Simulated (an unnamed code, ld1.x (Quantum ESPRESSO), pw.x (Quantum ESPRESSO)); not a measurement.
**Yb (Z = 70): does the ultrasoft potential hold in the solid?**

Yb, ultrasoft, made with ld1.x (Quantum ESPRESSO) 7.5 (PBEsol, scalar-relativistic). Core [Kr] 4d10, reference 4f14 5s2 5p6 5d0 6s2 6p0. Waves: 5s (bound): rcut 1.60, rcutus 1.95 bohr; 6s (bound): rcut 1.60, rcutus 1.95 bohr; 5p (bound): rcut 1.95, rcutus 2.50 bohr; 6p (bound, empty): rcut 1.95, rcutus 2.50 bohr; 5d (bound, empty): rcut 3.15, rcutus 3.75 bohr; 5d channel at 2.8 Ry: rcut 3.15, rcutus 3.75 bohr; 4f (bound): rcut 1.30, rcutus 1.45 bohr; 4f channel at 3.4 Ry: rcut 1.30, rcutus 1.45 bohr. Local part: all-electron potential smoothed inside 3.50 bohr (lloc = -1). Core correction: Bessel-smoothed model core, default radius (core density twice the valence density). Augmentation charge: PSQ, radius 1.20 bohr.

Crystal test: diamond Yb in pw.x 7.5, no spin, 8³ k-points, Fermi–Dirac smearing 0.01 Ry, cutoffs 170/900 Ry. The lattice is a test structure that the element need not adopt, and mesh and smearing are coarse.

pw.x input:

```
&control
  calculation='scf', prefix='x', pseudo_dir='./', outdir='./tmp', tstress=.true., disk_io='none'
/
&system
  ibrav=0, nat=2, ntyp=1, ecutwfc=170, ecutrho=900, nbnd=35,
  occupations='smearing', smearing='fd', degauss=0.01
/
&electrons
  conv_thr=1e-09, mixing_beta=0.4, electron_maxstep=70
/
ATOMIC_SPECIES
Yb 1.0 Yb.UPF
CELL_PARAMETERS angstrom
  0.00000000 4.15889610 4.15889610
  4.15889610 0.00000000 4.15889610
  4.15889610 4.15889610 0.00000000
ATOMIC_POSITIONS crystal
Yb 0.0000 0.0000 0.0000
Yb 0.2500 0.2500 0.2500
K_POINTS automatic
8 8 8 0 0 0
```

```bash
pw.x < Yb.scf.in > Yb.scf.out
```

How does the run end?

Failed (c_bands: too many bands are not converged). The largest radius (3.75 bohr) exceeds half the bond length (3.40 bohr), so the spheres overlap, which is one possible source of error among others. Atomic configuration tests: test run stopped at test 3 of 7 (negative rho). The log shows:

```
Message from routine setup:
     using ibrav=0 with symmetry is DISCOURAGED, use correct ibrav instead
     lattice parameter (alat)  =      11.1146  a.u.
     unit-cell volume          =     970.8694 (a.u.)^3
     number of electrons       =        48.00
     number of Kohn-Sham states=           35
     kinetic-energy cutoff     =     170.0000  Ry
     charge density cutoff     =     900.0000  Ry
     scf convergence threshold =      1.0E-09
     Exchange-correlation= PBESOL
     number of k points=    29  Fermi-Dirac smearing, width (Ry)=  0.0100
     iteration #  1     ecut=   170.00 Ry     beta= 0.40
     negative rho (up, down):  4.794E+03 0.000E+00
     total energy              =71064041.63800949 Ry
     estimated scf accuracy    <***************** Ry
     iteration #  2     ecut=   170.00 Ry     beta= 0.40
     Error in routine c_bands (1):
     too many bands are not converged
```
